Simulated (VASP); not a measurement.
Runs of VASP 6.6.1 on LuP. The structure is cubic, space group F-43m (No. 216). The conventional cell has a = 6.137 Å, b = 6.137 Å, c = 6.137 Å, α = 90.00°, β = 90.00°, γ = 90.00°. Lu (site symmetry -43m) is surrounded by 4 P at 2.66 Å. P (site symmetry -43m) has 4 Lu at 2.66 Å as nearest neighbours. The cell was built by a generator and needn't be a form met in nature.

```tsv
task	level	cell	k mesh	cutoff (eV)	smearing	gap on the mesh (eV)	pressure (GPa)
single point	r2SCAN	F-43m, 28.9 Å³/atom	8 × 8 × 8	520	gaussian 0.01 eV	1.98	(b)
single point	PBE	F-43m, 29.24 Å³/atom	6 × 6 × 6	520	fermi-dirac 0.02 eV	1.69	0.1
relaxation of cell and atoms	PBEsol	relaxed	6 × 6 × 6	600	fermi-dirac 0.02 eV	1.54	0.0
single point	PBEsol	F-43m, 28.2 Å³/atom	6 × 6 × 6	520	fermi-dirac 0.02 eV	1.54	(a)
```

Alike in all rows: potentials or basis VASP PAW PBE potentials, release 64 (Lu, P); no spin polarisation.

Problem. Fill in the values left out.

Solution. (a) 0.2; (b) 0.3.

Caveats: spin-orbit coupling is left out, which moves the levels of the heavy elements; the PAW data sets were made with another functional, which shifts forces and pressure a little (some runs).

A k mesh can miss the band edges, and the runs leave out spin-orbit coupling on Lu.

Wall times with 2 atoms in the input: PBEsol single point, 17 s; PBE single point, 20 s; r2SCAN single point, 89 s; PBEsol cell relaxation, 3.6 min. They ran on one MPI rank of Intel Xeon Platinum 8259CL (Skylake/Cascade Lake). Launch command: `mpirun -np 1 vasp_std > vasp.out`. This isn't a like-for-like benchmark. The hosts were shared with other jobs, which can slow a run.
